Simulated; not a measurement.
# An added O started as a split pair with an O atom in rocksalt MgO, 65 atoms, charge 0

All numbers come from an electronic-structure code (PAW, plane waves, no spin–orbit coupling) at the single k point (¼, ¼, ¼) without its symmetry partners. The atoms were relaxed with PBEsol in a fixed cell; other functionals are single points on those atoms unless said otherwise. The valence top and gap of the host come from its small cell on a dense mesh, with the band extrema sought between the mesh points, lined up by the mean potential, PBEsol gap 4.62 eV, HSE06 gap 6.46 eV, r²SCAN gap 5.61 eV.

Cell: a = 8.429 Å, b = 8.429 Å, c = 8.429 Å, α = 90.00°, β = 90.00°, γ = 90.00°.

Nearest atoms after relaxation, from the placed atom (for vacancies from the middle of the vacant sites): O at 1.42 Å, Mg at 1.92 Å, Mg at 1.92 Å, Mg at 1.92 Å, O at 2.53 Å, O at 2.53 Å, O at 2.54 Å, Mg at 2.72 Å.

Chemical potentials μ are those of reference phases of the elements at zero temperature by the same functional (the usual solids, diamond for C, grey Sn, and the molecules H2, N2, O2, F2, Cl2, Br2 and S8).

```tsv
functional	E(defect) − E(host) − Σ nμ + q·E_VBM (eV)	monopole (eV)	alignment (eV)	formation energy at E_F = VBM (eV)	moment (μB)	wall time, shared host
PBEsol	2.45	0.00	0.00	2.45	0 (no spin)	12 s on NVIDIA H100 (relaxation)
HSE06	2.61	0.00	0.00	2.61	0 (no spin)	21 s on NVIDIA H100
r²SCAN	2.60	0.00	0.00	2.60	0 (no spin)	7.7 s on NVIDIA H100
```

HSE06 one-electron levels near the gap (the ten most localised at most), from the host's valence top:

| level (eV) | spin | filling | atoms sharing it | element of the atom with most weight |
| --- | --- | --- | --- | --- |
| -0.29 | both | 2.00 | 26.5 | spread |
| -0.24 | both | 2.00 | 24.4 | spread |
| -0.22 | both | 2.00 | 22.4 | spread |
| 0.05 | both | 2.00 | 34.2 | spread |
| 0.06 | both | 2.00 | 32.2 | spread |
| 0.31 | both | 2.00 | 6.1 | O |
| 0.40 | both | 2.00 | 6.2 | O |

r²SCAN one-electron levels near the gap (the ten most localised at most), from the host's valence top:

```csv
level (eV),spin,filling,atoms sharing it,element of the atom with most weight
-0.27,both,2.00,24.4,spread
-0.25,both,2.00,25.0,spread
-0.21,both,2.00,23.9,spread
-0.18,both,2.00,21.3,spread
0.08,both,2.00,31.6,spread
0.08,both,2.00,33.8,spread
0.47,both,2.00,5.2,O
0.55,both,2.00,5.5,O
```

All elements are taken at their own reference at once; growth conditions shift these energies, within the limits that competing phases set.

One k point and a cell of this size can leave errors of several tenths of an eV in such numbers.
